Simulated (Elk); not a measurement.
Turning relativity up and down in Zn (fcc type)

```
CELL_PARAMETERS angstrom
0.00000 1.96394 1.96394
1.96394 0.00000 1.96394
1.96394 1.96394 0.00000
ATOMIC_POSITIONS crystal
Zn 0.00000 0.00000 0.00000
```

The cell is a prototype at a set volume, not relaxed; it needn't be the stable phase.

Computed with Elk 11.2.3 (with local patches); functional PBE, scalar-relativistic. Settings: a Γ-centred 19×19×19 k mesh, Fermi–Dirac smearing of 0.082 eV, R·Kmax = 7.5, lmax = 8, sphere radii Zn 2.42 bohr, no spin polarisation. Methods: all-electron APW+lo with Dirac cores.

Elk's basis wasn't converged run by run.

The speed of light is multiplied by the factor in the first column at a fixed cell: 100 is the non-relativistic limit, and factors under 1 make relativity stronger than in nature. Core levels are depths below the Fermi level (valence top where gapped). The bcc partner has the same volume and radius and a 17×17×17 mesh; energies are extrapolated to zero smearing.

```
c/c0  Zn 3s (eV)  Zn 2p splitting (eV)  E(fcc) − E(bcc) (meV/atom)  sphere electrons − Z, Zn
   1       126.4                 23.87                       -61.0                         ?
1.15       125.4                 17.93                       -61.0                         ?
   2       123.3                  5.85                           ?                    -1.047
   5       122.4                  0.93                       -60.3                    -1.049
 100       122.2                  0.00                       -60.2                    -1.049
```

Q: Fill in "E(fcc) − E(bcc) (meV/atom)" for the row "2".

A: -60.6.

Q: Fill in "sphere electrons − Z, Zn" for the row "1.15".

A: -1.042.

Q: Fill in "sphere electrons − Z, Zn" for the row "1".

A: -1.040.

Q: How does the Zn 2p splitting scale with c?

A: From c/c0 = 1 to 5 it falls from 23.87 to 0.93 eV, a power of c^-2.02. First-order theory gives c^−2, which holds well here.

Run times: 10 timed runs behind this took 18 to 30 s of wall time each (median 24 s), on one thread of Arm Neoverse V1. Launch command: `OMP_NUM_THREADS=1 elk`. The hosts were shared with other jobs, which can slow a run.
